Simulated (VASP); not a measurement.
# TiC (Fm-3m) in VASP: a series of runs

Runs on TiC. Level: PBE. Tasks: relaxation of cell and atoms, electrostatic potential.

All numbers are computed with VASP 6.6.1; they aren't measurements. Logs are shortened: lines on timing, memory, paths and dates and some standing lists are left out, and cuts for length are marked.

**1. The crystal as given**

The structure is cubic, space group Fm-3m (No. 225). The conventional cell has a = 4.300 Å, b = 4.300 Å, c = 4.300 Å, α = 90.00°, β = 90.00°, γ = 90.00°. Around Ti (site symmetry m-3m) lie 6 C at 2.15 Å. C (site symmetry m-3m) is surrounded by 6 Ti at 2.15 Å.

The cell was built by a generator and needn't be a form met in nature.

**2. Relaxation of cell and atoms, PBE**

INCAR

```
SYSTEM = TiC
PREC     = Accurate       ! precision mode
ENCUT    = 600            ! plane-wave cutoff, eV
EDIFF    = 1E-6           ! SCF threshold, eV
ISMEAR   = 1              ! smearing method
SIGMA    = 0.1            ! smearing width, eV
LREAL    = .FALSE.        ! projectors in reciprocal space
LASPH    = .TRUE.         ! aspherical terms in the spheres
NELM     = 120            ! most SCF steps
ALGO     = Normal         ! electronic algorithm
ISIF     = 3              ! what is computed and relaxed
LWAVE    = .FALSE.        ! write WAVECAR
LCHARG   = .FALSE.        ! write CHGCAR
GGA      = PE             ! functional
IBRION   = 2              ! ionic algorithm
NSW      = 60             ! ionic steps
EDIFFG   = -0.005         ! ionic threshold
```

KPOINTS

```
regular mesh
0
G
  16 16 16
  0 0 0
```

POSCAR

```
TiC
1.0
    0.0000000000      2.1500000000      2.1500000000
    2.1500000000      0.0000000000      2.1500000000
    2.1500000000      2.1500000000      0.0000000000
Ti C
1 1
Direct
    0.0000000000      0.0000000000      0.0000000000
    0.5000000000      0.5000000000      0.5000000000
```

Potentials or basis: VASP PAW PBE potentials, release 64 (Ti_sv, C).

The run is started by

```bash
cat potpaw_PBE.64/Ti_sv/POTCAR potpaw_PBE.64/C/POTCAR > POTCAR
mpirun -np 1 vasp_std > vasp.out
```

OUTCAR:

```text
SYSTEM = TiC
   PREC = Accurate
   ENCUT = 600
   EDIFF = 1E-6
   ISMEAR = 1
   LREAL = .FALSE.
   LASPH = .TRUE.
   NELM = 120
   ISIF = 3
   GGA = PE
   IBRION = 2
   NSW = 60
   EDIFFG = -0.005

 ion  position               nearest neighbor table
   1  0.000  0.000  0.000-   2 2.15   2 2.15   2 2.15   2 2.15   2 2.15   2 2.15
   2  0.500  0.500  0.500-   1 2.15   1 2.15   1 2.15   1 2.15   1 2.15   1 2.15

  LATTYP: Found a face centered cubic cell.
 ALAT       =     4.3000000000

  Lattice vectors:

 A1 = (   0.0000000000,   2.1500000000,   2.1500000000)
 A2 = (   2.1500000000,   0.0000000000,   2.1500000000)
 A3 = (   2.1500000000,   2.1500000000,   0.0000000000)

Analysis of symmetry for initial positions (statically):
=====================================================================
 Subroutine PRICEL returns:
 Original cell was already a primitive cell.

 Routine SETGRP: Setting up the symmetry group for a
 face centered cubic supercell.

 Subroutine GETGRP returns: Found 48 space group operations
 (whereof 48 operations were pure point group operations)
 out of a pool of 48 trial point group operations.

The static configuration has the point symmetry O_h .

Analysis of symmetry for dynamics (positions and initial velocities):
=====================================================================
 Subroutine PRICEL returns:
 Original cell was already a primitive cell.

 Routine SETGRP: Setting up the symmetry group for a
 face centered cubic supercell.

 Subroutine GETGRP returns: Found 48 space group operations
 (whereof 48 operations were pure point group operations)
 out of a pool of 48 trial point group operations.

The dynamic configuration has the point symmetry O_h .

 Subroutine INISYM returns: Found 48 space group operations
 (whereof 48 operations are pure point group operations),
 and found     1 'primitive' translations

----------------------------------------------------------------------------------------

                                     Primitive cell

  volume of cell :      19.8767

  direct lattice vectors                    reciprocal lattice vectors
     0.000000000  2.150000000  2.150000000    -0.232558140  0.232558140  0.232558140
     2.150000000  0.000000000  2.150000000     0.232558140 -0.232558140  0.232558140
     2.150000000  2.150000000  0.000000000     0.232558140  0.232558140 -0.232558140

  length of vectors
     3.040559159  3.040559159  3.040559159     0.402802513  0.402802513  0.402802513

  position of ions in fractional coordinates (direct lattice)
     0.000000000  0.000000000  0.000000000
     0.500000000  0.500000000  0.500000000

  ion indices of the primitive-cell ions
   primitive index   ion index
                 1           1
                 2           2

----------------------------------------------------------------------------------------

 KPOINTS: regular mesh

Automatic generation of k-mesh.
 Grid dimensions read from file:
 generate k-points for:   16   16   16

 Generating k-lattice:

  Cartesian coordinates                     Fractional coordinates (reciprocal lattice)
    -0.014534884  0.014534884  0.014534884     0.062500000  0.000000000  0.000000000
     0.014534884 -0.014534884  0.014534884     0.000000000  0.062500000  0.000000000
     0.014534884  0.014534884 -0.014534884     0.000000000  0.000000000  0.062500000

  Length of vectors
     0.025175157  0.025175157  0.025175157

  Shift w.r.t. Gamma in fractional coordinates (k-lattice)
     0.000000000  0.000000000  0.000000000

 Subroutine IBZKPT returns following result:
 ===========================================

 Found    145 irreducible k-points:

 Following reciprocal coordinates:
            Coordinates               Weight
  0.000000  0.000000  0.000000      1.000000
  0.062500  0.000000  0.000000      8.000000
  0.125000  0.000000  0.000000      8.000000
  0.187500  0.000000  0.000000      8.000000
  0.250000  0.000000  0.000000      8.000000
  0.312500  0.000000  0.000000      8.000000
[... 16 lines left out ...]
 -0.125000  0.062500  0.000000     24.000000
 -0.062500  0.062500  0.000000     12.000000
 [... further k-points ...]
   k-points           NKPTS =    145   k-points in BZ     NKDIM =    145   number of bands    NBANDS=     12
   number of dos      NEDOS =    301   number of ions     NIONS =      2
   total plane-waves  NPLWV =  13824
   dimension x,y,z NGX =    24 NGY =   24 NGZ =   24
   dimension x,y,z NGXF=    48 NGYF=   48 NGZF=   48
   ions per type =               1   1
   NGX,Y,Z   is equivalent  to a cutoff of  13.12, 13.12, 13.12 a.u.
   NGXF,Y,Z  is equivalent  to a cutoff of  26.24, 26.24, 26.24 a.u.
 SYSTEM =  TiC
   PREC   = accura    normal or accurate (medium, high low for compatibility)
   ISTART =      0    job   : 0-new  1-cont  2-samecut
   ICHARG =      2    charge: 1-file 2-atom 10-const
   ISPIN  =      1    spin polarized calculation?
   LNONCOLLINEAR =      F non collinear calculations
   LSORBIT =      F    spin-orbit coupling
   LASPH  =      T    aspherical Exc in radial PAW
   ENCUT  =  600.0 eV  44.10 Ry    6.64 a.u.   6.07  6.07  6.07*2*pi/ulx,y,z
   NELM   =    120;   NELMIN=  2; NELMDL= -5     # of ELM steps
   EDIFF  = 0.1E-05   stopping-criterion for ELM
   LREAL  =      F    real-space projection
   EDIFFG = -.5E-02   stopping-criterion for IOM
   NSW    =     60    number of steps for IOM
   IBRION =      2    ionic relax: 0-MD 1-quasi-New 2-CG
   NFREE  =      1    steps in history (QN), initial steepest desc. (CG)
   ISIF   =      3    stress and relaxation
   ISYM   =      2    0-nonsym 1-usesym 2-fastsym
   POTIM  = 0.5000    time-step for ionic-motion
   TEBEG  =    0.0;   TEEND  =   0.0 temperature during run
   PSTRESS=    0.0 pullay stress
   NELECT =      16.0000    total number of electrons
   NUPDOWN=      -1.0000    fix difference up-down
   EMIN   =  10.00;   EMAX   =-10.00  energy-range for DOS
   EFERMI =   0.00;   METHOD = LEGACY
   ISMEAR =     1;   SIGMA  =   0.10  broadening in eV -4-tet -1-fermi 0-gaus
   EFERMI_NEDOS =   21; number of points for ismear=-14 and -15
   IALGO  =     38    algorithm
   IMIX   =      4    mixing-type and parameters
     AMIX     =   0.40;   BMIX     =  1.00
     AMIX_MAG =   1.60;   BMIX_MAG =  1.00
  volume/ion in A,a.u.               =       9.94        67.07
  Fermi-wavevector in a.u.,A,eV,Ry     =   1.522882  2.877830 31.554234  2.319171
  Thomas-Fermi vector in A             =   2.631401
   LORBIT       =      0    0 simple, 1 ext, 2 COOP (PROOUT), +10 PAW based schemes
   GGA     = PE    functional components
   LHFCALC =     F    Hartree Fock is set to
   AEXX    =    0.0000 exact exchange contribution
   IVDW    =     0    specifies the selected vdW correction
   LEPSILON=     F    determine dielectric tensor
   LRPA    =     F    only Hartree local field effects (RPA)
 conjugate gradient relaxation of ions
 non-spin polarized calculation
 Methfessel and Paxton  Order N= 1 SIGMA  =   0.10
  energy-cutoff  :      600.00
  volume of cell :       19.88
 maximum number of plane-waves:       684
   NGX = 13   NGY = 13   NGZ = 13

--------------------------------------- Ionic step        1  -------------------------------------------

 number of electron      16.0000003 magnetization

 Free energy of the ion-electron system (eV)
  ---------------------------------------------------
  ext. energy  EPLUGINS =         0.00000000
  ---------------------------------------------------
  free energy    TOTEN  =       -18.69975446 eV

  energy without entropy =      -18.69924698  energy(sigma->0) =      -18.69958530

------------------------ aborting loop because EDIFF is reached ----------------------------------------

  FORCE on cell =-STRESS in cart. coord.  units (eV):
  Direction    XX          YY          ZZ          XY          YZ          ZX
  --------------------------------------------------------------------------------------
  -------------------------------------------------------------------------------------
  Total        0.7538969      0.7538969      0.7538969      0.0000000     -0.0000000      0.0000000
  in kB       60.7683072     60.7683072     60.7683072      0.0000000     -0.0000000      0.0000000
  external PRESSURE =      60.7683072 kB  Pullay stress =       0.0000000 kB
[... 57 lines left out ...]
  energy  without entropy=      -18.6934267351  energy(sigma->0) =      -18.69378731

--------------------------------------- Ionic step        3  -------------------------------------------

 number of electron      16.0000000 magnetization

 Free energy of the ion-electron system (eV)
  ---------------------------------------------------
  ext. energy  EPLUGINS =         0.00000000
  ---------------------------------------------------
  free energy    TOTEN  =       -18.70852068 eV

  energy without entropy =      -18.70800090  energy(sigma->0) =      -18.70834742

 E-fermi :   9.3849     XC(G=0): -12.6895

 val. band max:        9.3691712348   @ k =  -0.0625   0.0625   0.0000
 cond. band min:       9.3901966578   @ k =   0.1250   0.1250   0.0000
 fundamental gap:      0.0210254230
 Fermi energy:         9.3849184911

 k-point     1 :       0.0000    0.0000    0.0000
  band No.  band energies     occupation
      1     -47.2000      2.00000
      2     -23.2255      2.00000
      3     -23.2255      2.00000
      4     -23.2255      2.00000
      5      -2.9955      2.00000
      6      10.0864     -0.00000
      7      10.0864     -0.00000
      8      10.0864     -0.00000
      9      11.0683     -0.00000
     10      11.0683     -0.00000
     11      11.0683     -0.00000
     12      11.1028     -0.00000
[... 331 lines left out ...]
 k-point    24 :      -0.0625    0.0625    0.0000
  band No.  band energies     occupation
      1     -47.1929      2.00000
      2     -23.2718      2.00000
      3     -23.2384      2.00000
      4     -23.2267      2.00000
      5      -2.7631      2.00000
      6       9.1762      2.01193
      7       9.3616      1.38241
      8       9.3692      1.26290
      9      10.1968     -0.00000
     10      10.7701     -0.00000
     11      11.6567      0.00000
     12      12.2116      0.00000

 [... further k-points ...]

------------------------ aborting loop because EDIFF is reached ----------------------------------------

  FORCE on cell =-STRESS in cart. coord.  units (eV):
  Direction    XX          YY          ZZ          XY          YZ          ZX
  --------------------------------------------------------------------------------------
  -------------------------------------------------------------------------------------
  Total       -0.0040338     -0.0040338     -0.0040338     -0.0000000      0.0000000     -0.0000000
  in kB       -0.3176115     -0.3176115     -0.3176115     -0.0000000      0.0000000     -0.0000000
  external PRESSURE =      -0.3176115 kB  Pullay stress =       0.0000000 kB
[... 17 lines left out ...]
  FREE ENERGIE OF THE ION-ELECTRON SYSTEM (eV)
  ---------------------------------------------------
  free  energy   TOTEN  =       -18.7085206816 eV

  energy  without entropy=      -18.7080008971  energy(sigma->0) =      -18.70834742

 reached required accuracy - stopping structural energy minimisation
```

Run time: 1.7 min. Hardware: 1 thread of AMD EPYC 7R13 (Zen 3), shared host; peak memory 0.15 GiB.

Results:

* Free energy: -18.7085 eV
* Relaxed volume: 10.17 Å³/atom
* Relaxed cell: a = 3.064 Å, b = 3.064 Å, c = 3.064 Å, α = 60.00°, β = 60.00°, γ = 60.00°
* Space group after relaxing (to 0.05 Å): Fm-3m (No. 225)
* Energy gained by relaxing: 4.4 meV/atom
* Ionic steps: 3
* Pressure after relaxing: 0.0 GPa
* Band gap on the k mesh: none (metal or under the smearing width)

The path:
```csv
step,energy change (eV),largest force (eV/Å),pressure (GPa),volume (Å³)
1,0.0000,0.0000,6.08,19.88
2,0.0058,0.0000,-7.08,20.98
3,-0.0088,0.0000,-0.03,20.35
```

Final structure:
```cif
data_structure
_symmetry_space_group_name_H-M 'P 1'
_symmetry_Int_Tables_number 1
_cell_length_a 3.0644
_cell_length_b 3.0644
_cell_length_c 3.0644
_cell_angle_alpha 60.000
_cell_angle_beta 60.000
_cell_angle_gamma 60.000
_cell_volume 20.35
loop_
_atom_site_label
_atom_site_type_symbol
_atom_site_fract_x
_atom_site_fract_y
_atom_site_fract_z
_atom_site_occupancy
Ti1 Ti 0.00000 0.00000 0.00000 1
C1 C 0.50000 0.50000 0.50000 1
```

**3. Electrostatic potential, PBE**

This run uses another cell than the first one, of 10.17 Å³/atom, 1.024 times its volume.

INCAR

```
PREC = Accurate
ENCUT = 520
EDIFF = 1E-6
ISMEAR = 1
SIGMA = 0.1
LREAL = F
LASPH = T
NELM = 80
ALGO = Normal
ISIF = 2
LWAVE = F
LCHARG = T
GGA = PE
LVHAR = T
```

KPOINTS

```
regular mesh
0
Gamma
  16 16 16
```

POSCAR

```
TiC                                     
1.0
    0.0000000000      2.1668721895      2.1668721895
    2.1668721895     -0.0000000000      2.1668721895
    2.1668721895      2.1668721895      0.0000000000
  Ti              C             
     1     1
Direct
     0.0000000000000000    0.0000000000000000    0.0000000000000000
     0.5000000000000000    0.5000000000000000    0.5000000000000000
```

Potentials or basis: VASP PAW PBE potentials, release 64 (Ti_sv, C).

The run is started by

```bash
cat potpaw_PBE.64/Ti_sv/POTCAR potpaw_PBE.64/C/POTCAR > POTCAR
mpirun -np 1 vasp_std > vasp.out
```

Wall time 38 s (1 thread of AMD EPYC 7R13 (Zen 3), shared host); peak memory 0.14 GiB.

Results (log left out):

- Free energy: -18.7085 eV
- Pressure: 0.1 GPa
- Band gap on the k mesh: none (metal or under the smearing width)

Levels at points of the mesh, in eV from the Fermi level:
| k point | band 4 | band 5 | band 6 | band 7 | band 8 | band 9 | band 10 | band 11 | band 12 |
| --- | --- | --- | --- | --- | --- | --- | --- | --- | --- |
| (0.00, 0.00, 0.00) | -32.61 | -12.38 | 0.70 | 0.70 | 0.70 | 1.68 | 1.68 | 1.68 | 1.72 |
| (0.50, 0.00, 0.00) | -32.66 | -8.91 | -5.82 | -2.88 | -2.88 | 2.92 | 2.92 | 4.10 | 8.17 |
| (0.50, 0.50, 0.00) | -32.78 | -10.10 | -3.42 | -1.60 | -0.03 | -0.03 | 2.71 | 3.52 | 3.52 |
